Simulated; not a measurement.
## ThS in the rocksalt structure

The computed numbers are results of PBE with spin–orbit coupling (two-component spinors) in a plane-wave PAW code at 420 eV, 10×10×10 k-mesh, Gaussian smearing of 0.05 eV; PAW files: the program's generated set soft_2.

```
Th S
1.0
     0.00000    2.85679    2.85679
     2.85679    0.00000    2.85679
     2.85679    2.85679    0.00000
Th S
1 1
Direct
  0.50000 0.50000 0.50000
  0.00000 0.00000 0.00000
```

The start was a prototype's sites filled with these elements; the Crystallography Open Database holds the compound in this structure.

The run above is the reference. The same cell was run again with other input settings; several of them aren't fit for production, so the rows show the settings' effect and aren't properties of the material.

| keys changed | outcome | ΔE (meV/atom) | P (GPa) | gap on the mesh (eV) | cell moment (μB) | largest force component (eV/Å) | SCF iterations | rough core-seconds | new warnings |
| --- | --- | --- | --- | --- | --- | --- | --- | --- | --- |
| none (reference) | converged | 0.0 | -0.1 | metal | 0.00 (no moment typed) | 0.000 | – | – | – |
| scf.occupations.width: 0.05 → null; scf.occupations.method: "gaussian" → "tetrahedron_uncorrected"; hamiltonian.xc: "pbe" → "revpbe" | converged | – | 1.5 | metal | 0.00 (no moment typed) | 0.000 | 7 | 9 | band table not solved further |
| scf.lower_state_search: "light"; accuracy: "medium" | converged | 0.0 | -0.1 | metal | 0.00 (no moment typed) | 0.000 | 7 | 7 | – |
| scf.occupations.method: "gaussian" → "cold" | converged | 0.0 | -0.1 | metal | 0.00 (no moment typed) | 0.000 | 7 | 12 | – |

These changes also left energy (to 0.1 meV/atom), pressure, gap, moment and forces as in the reference: scf.initial_density.chi_scale: 0.0.

ΔE is the energy with the smearing extrapolated to zero. It is left out where the change alters the Hamiltonian or the spin treatment. The varied runs start from atomic densities (corrected by the program's trained start where that serves), with the default search for lower states unless a row changes it.

**Question.** What happens with these changes: hamiltonian.hubbard: {"sites": [{"species": "Th", "l": "f", "u_eff": 4.0}], "double_counting": "fll"}?

**Answer.** outcome converged, P (GPa) 3.2, gap on the mesh (eV) metal, cell moment (μB) 0.00 (no moment typed), largest force component (eV/Å) 0.000, SCF iterations 7, rough core-seconds 16, new warnings filled band counts differ across k points.

Changing scf.initial_density.chi_scale only steers the path to self-consistency, so the energy stays within 0.5 meV/atom.

2 further runs (cut off, refused for memory, with changed atoms or starts, or in doubt) are left out.

Hardware for the timed runs behind this: 4 threads of Arm Neoverse V2. The hosts were shared, and the program was a development build.
